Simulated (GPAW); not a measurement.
Runs of GPAW 26.7.0 on EuO. It takes space group Pm-3m (No. 221, cubic). Conventional cell: a = 3.080 Å, b = 3.080 Å, c = 3.080 Å, α = 90.00°, β = 90.00°, γ = 90.00°. Eu (site symmetry m-3m) has 8 O at 2.67 Å as nearest neighbours. O (site symmetry m-3m) is surrounded by 8 Eu at 2.67 Å. Measurements of this composition are mostly on another form, of space group No. 225.

| level | potentials or basis | spin | U | fixed moment (μB) | gap on the mesh (eV) | pressure (GPa) | moment (μB) |
| --- | --- | --- | --- | --- | --- | --- | --- |
| LDA+U | the program's PAW data sets (release 1.2.1) made for this functional, pw | collinear, ferromagnetic start | Eu f U = 3 eV | 1.0 | - | -16.2 | 1.00 |
| r2SCAN+U | GPAW PAW data sets (gpaw-data 1.2.1), pw | collinear, ferromagnetic start | Eu f U = 5 eV | - | (a) | 3.4 | 7.00 |
| r2SCAN+U | GPAW PAW data sets (gpaw-data 1.2.1), pw | collinear, zero start | Eu f U = 5 eV | - | none | (b) | 0.00 |
| r2SCAN+U | GPAW PAW data sets (gpaw-data 1.2.1), pw | off | Eu f U = 4 eV | - | none | -9.1 | - |

Alike in all rows: task single point; cell as given; k mesh 6 × 6 × 6; cutoff (eV) 800; smearing gaussian 0.05 eV.

Fill in the values left out.

(a) 0.49; (b) -9.3.

Caveats: one-centre terms of the f shell are cut off; spin-orbit coupling is left out, which moves the levels of the heavy elements (some runs); the PAW data sets were made with another functional, which shifts forces and pressure a little (some runs); a cell with one magnetic atom can't hold antiferromagnetic order, which such compounds often take (some runs); the total moment is fixed, so each spin has its own Fermi level (some runs); the run has no moments, though such compounds are often magnetic (some runs); a magnetic state may lie lower (some runs).

A k mesh can miss the band edges, and the runs leave out spin-orbit coupling on Eu.

A gap of «none» marks a metal or a gap under the smearing width.

Wall times with 2 atoms in the input: LDA+U single point, 53 s; r2SCAN+U single point (3 runs), 2.2 to 5 min each. They ran on one thread of Intel Xeon Platinum 8259CL (Skylake/Cascade Lake). The times give a sense of scale, and aren't a controlled comparison. The hosts were shared with other jobs, which can slow a run.
